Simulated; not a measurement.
Method: DFT PBE, scalar-relativistic, plane waves, PAW. All cells share a 420 eV cutoff and Γ-centred k meshes spaced at most about 0.3 Å⁻¹ (2π included). No spin polarisation.

Temperature and zero-point effects are left out.

Two relaxed structures of PbS:

A.

```
CELL_PARAMETERS angstrom
3.00267 -3.00266 0.00000
3.00267 3.00266 0.00000
-1.10281 0.00000 11.16020
ATOMIC_POSITIONS crystal
Pb 0.22690 0.22690 0.37390
Pb 0.77309 0.77309 0.62610
S 0.72881 0.72881 0.38489
S 0.27119 0.27119 0.61511
```

B.

```
CELL_PARAMETERS angstrom
4.12857 0.00000 0.00000
-2.06428 3.57545 0.00000
0.00000 0.00000 7.35627
ATOMIC_POSITIONS crystal
Pb 0.66667 0.33333 0.75000
Pb 0.33333 0.66667 0.25000
S 0.00000 0.00000 0.00000
S 0.00000 0.00000 0.50000
```

**Question.** Which form is favoured at zero pressure, and by what margin per atom?

**Answer.** A is lower, by 24 meV/atom. A has space group C2/m (No. 12), 50.3 Å³/atom and a gap of 2.07 eV on its mesh; B has the anti-nickel arsenide type, space group P6_3/mmc (No. 194), 27.1 Å³/atom and a gap of 0.26 eV. Counting S atoms around Pb (those within 1.25 times the shortest such distance or 1.15 times the sum of covalent radii; a plus sign parts nearer from farther groups; the shortest distance is added where it is long for a bond), A has Pb 1+4 and B has Pb 6 from 3.0 Å. Origin: A, reached from a Materials Project cell; B, invented. The lowest form computed isn't among them: it has the rock salt type, space group Fm-3m (No. 225), 27.1 Å³/atom, is reached from a measured cell (COD) and lies 59 meV/atom below the best shown.

No dispersion correction is applied, so the spacing and binding between layers, chains or molecules are poorly described (C2/m), and this can change margins and order among such cells. These runs have no spin–orbit coupling, which can matter for Pb. Kohn–Sham gaps at this level usually fall short of measured ones. The missing spin–orbit coupling can work the other way here. Cells relaxed within their symmetry can be saddle points. Some types were kept out of the candidates beforehand, so the set may lack a known form.
